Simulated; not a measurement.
Energy ranking of LaNb₂N₃ structures

Computed with DFT PBE, scalar-relativistic, plane waves, PAW. Settings: cutoff 420 eV, Γ-centred meshes spaced at most about 0.3 Å⁻¹, and about 0.25 Å⁻¹ or finer for metals (2π included), Gaussian smearing. Spin is collinear in cells that carry moments; the others ran without spin or lost their moments.

Energies over the elements count from the elements' standard structures at the same level (N₂ as a molecule), with no fitted energy shifts.

All energies are static (0 K, no zero-point motion). The comparison covers the computed candidates alone. The magnetic state reached may not be the lowest.

Invented guesses were relaxed alike, and ends that match in structure, energy and magnetic state were merged. ΔE counts from the first row. Coordination counts N atoms around La and Nb (those within 1.25 times the shortest such distance or 1.15 times the sum of covalent radii; a plus sign parts nearer from farther groups; a slash parts the counts of unlike sites). The ends were matched against large subsets of the Crystallography Open Database and the Materials Project, so a missing match doesn't prove that a structure is unreported.

```
#           reached from  type and space group  atoms  Å³/atom    coordination  ΔE (meV/atom)  gap on mesh (eV)           moments  in databases
1  ErB2Ru3 type (P6/mmm)      P6/mmm (No. 191)      6     13.4     La 12, Nb 6              0              0.00              none      no match
2   MnAl2Cr3 type (P4mm)         P4mm (No. 99)      6     13.1  La 5, Nb 1+4/8             43              0.00              none      no match
3   LaAl2Cu3 type (Cmmm)         Cmmm (No. 65)      6     15.3    La 2+4, Nb 4            460              0.00              none      no match
4            random cell      P4/mmm (No. 123)      6     13.4    La 6, Nb 1+4            518              0.00              none      no match
5            random cell      P4/mmm (No. 123)      6     17.1    La 4, Nb 1+1           1321              0.00  parallel, 0.9 μB      no match
```

The lowest: Space group P6/mmm (No. 191), hexagonal, a = 5.654 Å, c = 2.893 Å. Around La lie 2 La at 2.89 Å, 12 N at 3.18 Å and 6 Nb at 3.26 Å; around Nb lie 6 N at 2.18 Å, 2 Nb at 2.89 Å, 3 Nb at 3.26 Å and 3 La at 3.26 Å; around N lie 4 Nb at 2.18 Å, 6 N at 2.83–2.89 Å and 4 La at 3.18 Å. Its energy over the elements is −0.56 eV/atom. Whether it is stable depends on the other phases of the system, which aren't compared here. An observed structure of this formula, if there is one, may be missing.

Space group P6/mmm (No. 191). a = 5.654 Å, b = 5.654 Å, c = 2.893 Å, α = 90.00°, β = 90.00°, γ = 120.00°
```csv
atom,site,symmetry,x,y,z
La,1a,6/mmm,0.0000,0.0000,0.0000
Nb,2c,-6m2,0.3333,0.6667,0.0000
N,3g,mmm,0.5000,0.0000,0.5000
```

The second: Space group P4mm (No. 99), tetragonal, a = 2.900 Å, c = 9.326 Å. La has 1 N at 2.53 Å, 4 N at 2.70 Å, 4 La at 2.90 Å, 1 Nb at 3.09 Å and 4 Nb at 3.80 Å; around Nb on its first site lie 1 N at 1.95 Å, 4 N at 2.16 Å, 4 Nb at 2.90 Å, 4 N at 3.49 Å, 4 Nb at 3.66 Å and 4 La at 3.80 Å; Nb on its second site has 8 N at 2.32–2.44 Å, 4 Nb at 2.90 Å and 1 La at 3.09 Å; N on its first site has 1 Nb at 1.95 Å, 4 Nb at 2.32 Å and 1 N at 2.41 Å; 2 more sites not described. Counting N atoms around La and Nb, the first has La 12, Nb 6 and the second has La 5, Nb 1+4/8. Cells relaxed within their symmetry can be saddle points.

```cif
data_structure
_symmetry_space_group_name_H-M 'P4mm'
_symmetry_Int_Tables_number 99
_cell_length_a 2.9004
_cell_length_b 2.9004
_cell_length_c 9.3261
_cell_angle_alpha 90.000
_cell_angle_beta 90.000
_cell_angle_gamma 90.000
_cell_volume 78.46
loop_
_atom_site_label
_atom_site_type_symbol
_atom_site_symmetry_multiplicity
_atom_site_Wyckoff_symbol
_atom_site_fract_x
_atom_site_fract_y
_atom_site_fract_z
_atom_site_occupancy
La1 La 1 b 0.50000 0.50000 0.19127 1
Nb1 Nb 1 a 0.00000 0.00000 0.84783 1
Nb2 Nb 1 b 0.50000 0.50000 0.52223 1
N1 N 1 a 0.00000 0.00000 0.63896 1
N2 N 1 a 0.00000 0.00000 0.38022 1
N3 N 1 b 0.50000 0.50000 0.91949 1
```

Some structure types and database cells were kept out of the candidates from the start, so a known form may be missing.
